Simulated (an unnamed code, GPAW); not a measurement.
# Geometry or basis: what sets the conductance of an In chain with an Fe atom on top of one atom, part 2 of 4

How well does an In chain with an Fe atom on top of one atom conduct once its atoms have relaxed, and how much do cheaper levels lose?

GPAW 26.7.0 and the unnamed code; unnamed-code plane waves; relaxation of the junction with the lead ends held; PAW set soft_1 (the session's first sound run).

So far. Step 2 (Relaxation): The relaxation lowered the energy of the cell by 1.26 eV.

**3. Plane-wave reference (PBE)**

Plane waves give the reference curve, free of the bias of atom-centred orbitals.

This step: unnamed-code plane waves; Landauer transmission by layers, zero bias; PAW set soft_1 (unnamed code).

input.yaml reads:

```yaml
crystal:
  lattice:
    - [9.0, 0.0, 0.0]
    - [0.0, 9.0, 0.0]
    - [0.0, 0.0, 38.35]
  atoms:
    - { symbol: In, position: [0.5, 0.5, 0.0384615385] }
    - { symbol: In, position: [0.5, 0.5, 0.1153846154] }
    - { symbol: In, position: [0.5, 0.5, 0.1923076923] }
    - { symbol: In, position: [0.5, 0.5, 0.2692307692] }
    - { symbol: In, position: [0.4499523392, 0.4390785942, 0.3527086785] }
    - { symbol: In, position: [0.5064467343, 0.5033305376, 0.4333106438] }
    - { symbol: In, position: [0.3568157817, 0.3421811818, 0.5004275039] }
    - { symbol: Fe, position: [0.5513090309, 0.5487325322, 0.5004551285], spin: 3.0 }
    - { symbol: In, position: [0.505752354, 0.503573997, 0.5675793205] }
    - { symbol: In, position: [0.4480146518, 0.4389315537, 0.6480118372] }
    - { symbol: In, position: [0.5, 0.5, 0.7307692308] }
    - { symbol: In, position: [0.5, 0.5, 0.8076923077] }
    - { symbol: In, position: [0.5, 0.5, 0.8846153846] }
    - { symbol: In, position: [0.5, 0.5, 0.9615384615] }
magnetization:
  spin_polarized: true
kpoints:
  mp_grid: { grid: [1, 1, 2] }
hamiltonian:
  xc: pbe
  pseudopotentials: { kind: paw, paw: { folder: soft_1 } }
scf:
  occupations: { method: fermi_dirac, width: 0.1 }
output:
  transmission:
    leads: [[0, 1]]
    e_range: [-2, 2]
    de: 0.025
    kmesh: [1, 1]
    reduced_basis: true
  write_potential: true
  write_density: true
  volumetric_format: npy
```

Started as:

```
> dft run input.yaml --threads 4 --pin off --max-ram 8192MiB --backend cpu --events-out ev --progress --plain --runs-dir out
```

Numbers of over 12 decimals in the logs are rounded to 6 here.

The program printed:

```text
[...]
Crystal: 14 atoms, lattice volume = 3106.350 Å³
Basis set: ecut = 420 eV, 60645 PW (Γ)
Bands: 113, of which v1, the nominal top of the filled ones, is band 93 counted from 1 (92 counted from 0)
Symmetry: 1 space group operations
[...]
k-points: 2
[...]
Starting moments: Σ|m| = 3 μB on 1 of 14 sites
[...]
SCF iter   1: F=—  HF=-77235.756516 eV  |F-HF|=—  |Δ(HF+E_count)|=         —  Δρ=9.16e-3 (↑5.31e-3 ↓9.16e-3)  dr2=2.84e1  dr2_m=1.78e-1  M=2.454 μB ∫|m|=3.071 μB  β_m=0.30  ethr=3.10e-3  ⟨swp⟩=9.5  Hψ=1726  notcnv=0
[...]
SCF iter  26: F=-77236.107371 eV  HF=-77236.107371 eV  |F-HF|=1.39e-8  |Δ(HF+E_count)|=   6.78e-7  Δρ=8.10e-7 (↑6.52e-7 ↓8.10e-7)  dr2=4.83e-8  dr2_m=7.39e-9  M=3.329 μB ∫|m|=6.816 μB  ethr=2.25e-11  ⟨swp⟩=4.2  Hψ=1722  notcnv=0
SCF 1 converged in 26 iterations: F = -77236.107371 eV  dr2 = 4.83e-8
[...]
transmission: 96 of 576 steps passed
transmission: 144 of 576 steps passed
[...]
transmission: 576 of 576 steps passed
WARN: The output density's exchange-correlation potential varies sharply where the density is thin. Do not read a vacuum level from v_tot or v_xc, or from such a field of the output density. On a cell that repeats whose density bears no net charge and no dipole along the vacuum's axis use v_es (v_loc + v_h of the components); under efield.dipole_correction with no amplitude use v_es + v_field, which holds any externa [...]
SCF converged after 26 iterations
Magnetization: 3.3289 μB (94.1644 up, 90.8356 down)
Absolute magnetization: 6.8586 μB (∫|ρ↑−ρ↓|, with the PAW one-centre terms)
[...]
Per-site moments (μB) at R_I (Å): [(-0.059506, 1.216875), (0.018098, 1.216875), (0.095215, 1.216875), (0.090749, 1.216875), (0.043946, 1.314039), (-0.052957, 1.088294), (-0.089112, 1.053272), (2.668789, 1.053272), (-0.052835, 1.088239), (0.045384, 1.312448), (0.090467, 1.216875), (0.092576, 1.216875), (0.015514, 1.216875), (-0.060455, 1.216875)]
Free energy (F): -77236.107371 eV
[...]
Internal energy: -77235.346308 eV  (E = F + TS)
E sigma→0 (E₀):  -77235.726839 eV
Entropy (-TS):   -0.761064 eV (-54.362 meV/atom)
Fermi energy:    -1.774077 eV
[...]
--- Band table (eV) ---
  k-point 0 ↑: bands = [... 89 lower, -2.2716, -1.9898, -1.9500, -1.9450, -1.9352, -1.7435, -1.6641, -1.5881, ... 16 higher]
  k-point 1 ↑: bands = [... 89 lower, -2.0301, -1.9806, -1.9523, -1.9261, -1.8074, -1.7008, -1.6684, -1.6532, ... 16 higher]
  k-point 0 ↓: bands = [... 89 lower, -1.9212, -1.9111, -1.6715, -1.6546, -1.5328, -1.4830, -1.3308, -1.2868, ... 16 higher]
  k-point 1 ↓: bands = [... 89 lower, -1.9154, -1.7013, -1.6719, -1.6159, -1.5537, -1.5180, -1.3908, -1.3678, ... 16 higher]
--- Transmission ---
  basis      : 717 plane waves across, 48 finite elements along
  points     : 1, standing for a mesh of 1 x 1
  filling    : by the input's occupations and mesh, since the crystals that have channels conduct as metals do. If one of these is a semiconductor, that mesh has misplaced its level
  energies   : 161 from -2.000000 to 2.000000 eV about the Fermi level, 0.025000 eV apart; the leads are filled to 0.000000 eV, and channels, transmission and decay are at 0.000000 eV
  crystal 0  : In1, at the sites [0, 1], period 2.9500 Å, over 23.60 Å; its Hamiltonian steps by up to 112.5 meV: too much for a lead, lay more layers or, if its atoms are ordered, name the step of that order
    offset         : up to 0.0000 Å between an atom of the period and one for which it stands
    filled         : 4.6 meV under the level at which it is neutral
    channels       : 3.000000e0 up, 3.000000e0 down
    conductance    : 2.7831e14 S/m² at 300 K; may be off by some 0.0 % by where its bands' edges are placed, 0.5 % from the distance to neutral
  junction   : crystal 0 to crystal 0, 0.00 to 35.40 Å
    transmission   : 9.662978e-1 up, 9.852883e-1 down
    error estimate : 4.411009e-4 up, 1.051780e-4 down from the reduction of the transverse basis, at the most 3.186480e-3 at 0.700000 eV
    conductance    : 9.9330e13 S/m² at 300 K (9.9282e13 on every other energy)
    error estimate : 0.0 % from the energy spacing and 0.0 % from band edges of the leads and from resonances (wavevectors taken as independent; lower de), 0.0 % from the reduction of the transverse basis, 57.1 % from the steps of its leads' Hamiltonians or their offsets (lay more layers), 1.0 % from the distance to neutral
    resistance     : 6.4361e-3 Ω µm² beyond half of each lead's own
```

Wall time 3.9 min (4 threads of Arm Neoverse V2, shared host); peak memory 6 GiB.

This step gave:

| Item | Value |
| --- | --- |
| free energy | -77236.1074 eV |
| smearing term TS | 0.7611 eV |
| magnetization | 3.329 μB |
| lead level | 0 eV from the Fermi level |
| transmission at the Fermi level, spin up | 0.9663 |
| transmission at the Fermi level, spin down | 0.9853 |
| lead channels, spin up | 3 |
| lead channels, spin down | 3 |
| step of the potential along the lead | 112.5 meV |
| offset of the lead | 0 Å |
| filling of the lead less its bulk value, in size | 4.6 meV |
| conductance | 1.038 G₀ |

Each spin. Transmission, zone mean against energy, zero at the Fermi level:

```csv
energy (eV),"T, spin up","T, spin down"
-2.000,0.0232,0
-1.800,0,0
-1.600,0,0
-1.400,0,0
-1.200,0,0.959
-1.000,0.925,0.990
-0.925,0.906,1.000
-0.800,0.860,0.832
-0.600,0.804,0.179
-0.400,0.836,0.436
-0.275,0.999,0.995
-0.200,0.00938,0.943
0.000,0.966,0.985
0.200,1.79,1.05
0.400,2.51,1.46
0.550,2.68,2.24
0.600,2.65,2.44
0.675,2.51,2.66
0.800,2.18,2.45
1.000,1.55,2.10
1.200,1.46,1.83
1.400,1.47,1.62
1.600,1.49,1.45
1.800,1.69,1.51
2.000,1.90,1.73
```

Each spin. Table of open channels, zone mean by energy, zero at the Fermi level:

```csv
energy (eV),"channels, spin up","channels, spin down"
-2.000,1,0
-1.800,0,0
-1.600,0,0
-1.400,0,0
-1.200,0,1
-1.000,1,1
-0.800,1,1
-0.600,1,1
-0.400,1,1
-0.200,1,3
0.000,3,3
0.200,3,3
0.400,3,3
0.600,3,3
0.800,3,3
1.000,3,3
1.200,3,3
1.400,3,3
1.600,3,3
1.800,3,3
2.000,3,3
```

At 0.0000 eV from the Fermi level; k in fractions of b1, b2; points that symmetry leaves. k resolved, by row:

```csv
spin,k1,k2,weight,t_junction_0,channels_crystal_0
up,0,0,1,0.9663,3
dn,0,0,1,0.9853,3
```

Crystal 0, spin up, k parallel (0, 0); distinct values, listed up to 1.5 1/Å. Im kz of the slowest decaying states against energy, zero at the Fermi level:

```csv
energy (eV),decay 1 (Å⁻¹),decay 2 (Å⁻¹),decay 3 (Å⁻¹),decay 4 (Å⁻¹)
-2.000,0.648,0.649,1.11,1.23
-1.800,0.0277,0.616,0.617,1.09
-1.600,0.0390,0.581,0.582,1.06
-1.400,0.0365,0.544,0.545,1.04
-1.200,0.0158,0.503,0.505,1.01
-1.000,0.458,0.460,0.983,1.12
-0.800,0.408,0.409,0.955,1.09
-0.600,0.349,0.351,0.927,1.07
-0.400,0.277,0.28,0.897,1.04
-0.200,0.177,0.181,0.867,1.02
0.000,0.835,0.991,1.11,1.11
0.200,0.802,0.964,1.08,1.09
0.400,0.768,0.936,1.06,1.06
0.600,0.732,0.907,1.04,1.04
0.800,0.695,0.877,1.02,1.02
1.000,0.655,0.846,0.992,0.993
1.200,0.613,0.814,0.967,0.968
1.400,0.567,0.781,0.941,0.943
1.600,0.518,0.746,0.915,0.916
1.800,0.463,0.709,0.887,0.888
2.000,0.402,0.671,0.856,0.859
```

Crystal 0, spin up, k parallel (0, 0). The Re kz of states that move upwards by energy, zero at the Fermi level:

```csv
energy (eV),channel 1 (Å⁻¹),channel 2 (Å⁻¹),channel 3 (Å⁻¹)
-2.000,1.03,-,-
-1.900,-,-,-
-1.800,-,-,-
-1.700,-,-,-
-1.600,-,-,-
-1.500,-,-,-
-1.400,-,-,-
-1.300,-,-,-
-1.200,-,-,-
-1.100,-1.04,-,-
-1.000,-1.02,-,-
-0.900,-1.01,-,-
-0.800,-0.999,-,-
-0.700,-0.987,-,-
-0.600,-0.976,-,-
-0.500,-0.966,-,-
-0.400,-0.955,-,-
-0.300,-0.945,-,-
-0.200,-0.935,-,-
-0.100,-0.925,-,-
0.000,-0.915,0.114,0.121
0.100,-0.906,0.191,0.194
0.200,-0.896,0.244,0.247
0.300,-0.887,0.288,0.291
0.400,-0.877,0.327,0.329
0.500,-0.868,0.362,0.364
0.600,-0.859,0.393,0.395
0.700,-0.850,0.423,0.425
0.800,-0.841,0.451,0.452
0.900,-0.832,0.477,0.479
1.000,-0.823,0.502,0.504
1.100,-0.814,0.526,0.528
1.200,-0.805,0.550,0.551
1.300,-0.796,0.572,0.573
1.400,-0.788,0.594,0.595
1.500,-0.779,0.615,0.616
1.600,-0.771,0.636,0.637
1.700,-0.762,0.656,0.657
1.800,-0.754,0.676,0.677
1.900,-0.745,0.695,0.696
2.000,-0.737,0.714,0.716
```

Crystal 0, spin dn, k parallel (0, 0); distinct values, listed up to 1.5 1/Å. Table of Im kz of the slowest decaying states by energy, zero at the Fermi level:

```csv
energy (eV),decay 1 (Å⁻¹),decay 2 (Å⁻¹),decay 3 (Å⁻¹),decay 4 (Å⁻¹)
-2.0000,0.0238,0.610,0.611,1.10
-1.7500,0.0397,0.566,0.567,1.06
-1.5000,0.0334,0.517,0.519,1.03
-1.2500,0.462,0.464,0.999,1.13
-1.0000,0.399,0.401,0.964,1.10
-0.7500,0.322,0.325,0.929,1.07
-0.5000,0.217,0.221,0.892,1.04
-0.2500,0.853,1.00,1.12,1.12
0.0000,0.813,0.970,1.09,1.09
0.2500,0.770,0.935,1.06,1.06
0.5000,0.725,0.899,1.03,1.04
0.7500,0.677,0.861,1.00,1.01
1.0000,0.626,0.822,0.974,0.975
1.2500,0.570,0.780,0.942,0.943
1.5000,0.508,0.736,0.906,0.909
1.7500,0.437,0.690,0.868,0.874
2.0000,0.353,0.640,0.828,0.838
```

Crystal 0, spin dn, k parallel (0, 0). The Re kz of states that move upwards by energy, zero at the Fermi level:

```csv
energy (eV),channel 1 (Å⁻¹),channel 2 (Å⁻¹),channel 3 (Å⁻¹)
-1.400,-,-,-
-1.300,-1.05,-,-
-1.200,-1.03,-,-
-1.100,-1.02,-,-
-1.000,-1.00,-,-
-0.900,-0.992,-,-
-0.800,-0.980,-,-
-0.700,-0.970,-,-
-0.600,-0.959,-,-
-0.500,-0.949,-,-
-0.400,-0.939,-,-
-0.300,-0.929,-,-
-0.200,-0.919,0.141,0.147
-0.100,-0.909,0.208,0.212
0.000,-0.900,0.258,0.261
0.100,-0.890,0.300,0.303
0.200,-0.881,0.337,0.340
0.300,-0.871,0.371,0.373
0.400,-0.862,0.402,0.404
0.500,-0.853,0.431,0.433
0.600,-0.844,0.458,0.460
0.700,-0.835,0.484,0.486
0.800,-0.826,0.509,0.511
0.900,-0.817,0.533,0.535
1.000,-0.808,0.556,0.558
1.100,-0.800,0.578,0.580
1.200,-0.791,0.600,0.601
1.300,-0.782,0.621,0.622
1.400,-0.774,0.641,0.643
1.500,-0.765,0.661,0.663
1.600,-0.757,0.681,0.683
1.700,-0.748,0.700,0.702
1.800,-0.740,0.720,0.721
1.900,-0.731,0.738,0.740
2.000,-0.723,0.757,0.758
```

The electrostatic potential energy of an electron (with the applied field's), less the Fermi level, planar mean oscillates, so the rows of the table below give means over windows of 2.98 Å about each position, cut where the curve ends. Its maxima inside the range that stand out by 2 % of the span (Å: eV): 3.0: 3.27, 6.0: 3.27, 8.8: 3.21, 11.9: 3.17, 15.2: 3.17, 17.9: 3.11, 20.6: 3.11, 23.3: 3.17, 26.4: 3.17, 29.5: 3.21, 32.4: 3.27, 35.4: 3.27. Its minima: 1.4: 1.64, 4.4: 1.62, 7.4: 1.62, 10.4: 1.49, 13.5: 1.36, 16.6: 1.62, 19.2: 0.0670, 21.7: 1.62, 24.9: 1.37, 28.0: 1.49, 31.0: 1.62, 33.9: 1.62, 36.9: 1.64.

Table of electrostatic potential energy of an electron (with the applied field's), less the Fermi level, planar mean by z; means over each step:

z (Å), electrostatic potential energy of an electron (with the applied field's), less the Fermi level, planar mean (eV) and a bar from the least value:
```
     1.49       2.51 ##############################
     4.47       2.49 ##############################
     7.45       2.48 #############################
    10.43       2.37 ########################
    13.41       2.27 ####################
    16.39       2.46 ############################
    19.37       1.82 
    22.35       2.46 ############################
    25.33       2.30 #####################
    28.31       2.38 #########################
    31.29       2.49 #############################
    34.27       2.49 #############################
    37.25       2.35 #######################
```

The valence density, planar mean (density) oscillates, so the rows of the table below give means over windows of 2.98 Å about each position, cut where the curve ends. Its maxima inside the range that stand out by 2 % of the span (Å: e/Å³): 1.4: 0.139, 4.4: 0.140, 7.4: 0.140, 10.4: 0.139, 13.5: 0.139, 16.6: 0.140, 19.2: 0.375, 21.7: 0.139, 24.9: 0.139, 28.0: 0.139, 31.0: 0.140, 33.9: 0.140, 36.9: 0.139. Its minima: 3.0: 0.0117, 6.0: 0.0118, 8.8: 0.0118, 11.9: 0.00902, 15.1: 0.0101, 17.8: 0.0220, 20.6: 0.0220, 23.3: 0.0102, 26.4: 0.00928, 29.5: 0.0118, 32.4: 0.0118, 35.4: 0.0117.

Valence density, planar mean against z; means over each step:

```csv
z (Å),density (e/Å³),rho spin (e/Å³)
1.49,0.0540,-0.00106
4.47,0.0540,3.6e-4
7.45,0.0541,0.00175
10.43,0.0535,0.00164
13.41,0.0530,6.6e-4
16.39,0.0550,-0.00133
19.37,0.122,0.00960
22.35,0.0538,-0.00105
25.33,0.0527,7.9e-4
28.31,0.0538,0.00173
31.29,0.0541,0.00160
34.27,0.0540,1.2e-4
37.25,0.0630,-0.00116
```

The largest of the program's own error estimates on the conductance is 57 %. T at the Fermi level is 0.976; the potential still steps by 112 meV from one lead period to the next, more than the program accepts for a lead, so the cell is too short for a firm reference, and the program's own error estimates apply.

(Continued in part 3 of 4.)

[Logs are printed without paths, hosts, clocks, repeated set-up lines and the standing remarks that a program may print on its own settings, such as how far it seeks lower states.]

[Hosts, paths, dates, database ids (printed as entryN), source tags and the programs' standing remarks are cut or masked in the printed files.]
